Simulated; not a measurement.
Structure: MgBrI as a Janus 1T monolayer, at its r2SCAN minimum. The sheet's in-plane cell has a = 4.038 Å, b = 4.038 Å (γ = 120.0°), and its outermost atoms lie 3.15 Å apart along the normal. Mg is surrounded by 3 Br at 2.74 Å and 3 I at 2.90 Å; Br is surrounded by 3 Mg at 2.74 Å; I is surrounded by 3 Mg at 2.90 Å.

5 runs of a plane-wave code on this cell differ in the functional (and in the settings that go with it). Levels are in eV from each run's valence top; v1 is the last filled band, c1 the first empty one.

Run A, mean stress -0.2 N/m (compression positive):

| point | v4 | v3 | v2 | v1 | c1 | c2 |
| --- | --- | --- | --- | --- | --- | --- |
| Γ | -1.72 | -1.23 | 0.00 | 0.00 | 4.91 | 6.36 |
| M | -2.29 | -2.08 | -1.16 | -0.74 | 5.05 | 6.74 |
| K | -3.05 | -2.45 | -1.52 | -1.09 | 5.98 | 7.68 |

Run B, mean stress -0.1 N/m (compression positive):

| point | v4 | v3 | v2 | v1 | c1 | c2 |
| --- | --- | --- | --- | --- | --- | --- |
| Γ | -1.65 | -1.18 | 0.00 | 0.00 | 4.35 | 5.80 |
| M | -2.19 | -1.99 | -1.12 | -0.71 | 4.47 | 6.17 |
| K | -2.92 | -2.36 | -1.45 | -1.05 | 5.37 | 7.08 |

Run C, mean stress -0.2 N/m (compression positive):

| point | v4 | v3 | v2 | v1 | c1 | c2 |
| --- | --- | --- | --- | --- | --- | --- |
| Γ | -1.74 | -1.25 | 0.00 | 0.00 | 4.60 | 6.03 |
| M | -2.33 | -2.14 | -1.18 | -0.75 | 4.81 | 6.49 |
| K | -3.14 | -2.52 | -1.55 | -1.10 | 5.75 | 7.45 |

Run D, mean stress -1.5 N/m (compression positive):

| point | v4 | v3 | v2 | v1 | c1 | c2 |
| --- | --- | --- | --- | --- | --- | --- |
| Γ | -1.54 | -1.15 | 0.00 | 0.00 | 3.35 | 4.84 |
| M | -2.09 | -1.93 | -1.08 | -0.69 | 3.65 | 5.34 |
| K | -2.89 | -2.34 | -1.40 | -1.01 | 4.55 | 6.31 |

Run E, mean stress +0.3 N/m (compression positive):

| point | v4 | v3 | v2 | v1 | c1 | c2 |
| --- | --- | --- | --- | --- | --- | --- |
| Γ | -1.54 | -1.14 | 0.00 | 0.00 | 3.59 | 5.03 |
| M | -2.09 | -1.92 | -1.08 | -0.69 | 3.82 | 5.50 |
| K | -2.86 | -2.31 | -1.39 | -1.01 | 4.70 | 6.42 |

Q: Match the runs to LDA, PBE, r2SCAN, r2SCANh, HSE06.

A: A is r2SCANh, B is r2SCAN, C is HSE06, D is LDA, E is PBE. In order of the gap: LDA 3.35, PBE 3.59, r2SCAN 4.35, HSE06 4.60, r2SCANh 4.91 eV.

No spin polarisation and no zero-point or thermal motion; the cell was built from a prototype and may be hypothetical.

Spin-orbit coupling is left out, which matters wherever the heavy atoms make up the band edges.

The stress of a hybrid is loosely converged in these runs.

The meshes of the hybrids are coarse, so their gaps aren't converged to the digits shown.

Wall time of the runs with 3 atoms in the input: LDA single point, 10 s; PBE band structure, 16 s; r2SCAN single point, 29 s; r2SCAN relaxation, 43 s; PBE relaxation, 43 s; r2SCANh single point, 5.7 min; HSE06 single point, 5.8 min. They ran on 4 threads of Arm Neoverse N1. Launch command: `dft run input.yaml --threads 4 --pin off --max-ram 5529MiB --backend cpu --events-out ev --progress --plain --runs-dir out`. The times give a sense of scale, and aren't a controlled comparison. The hosts were shared with other jobs. The program was a development build.
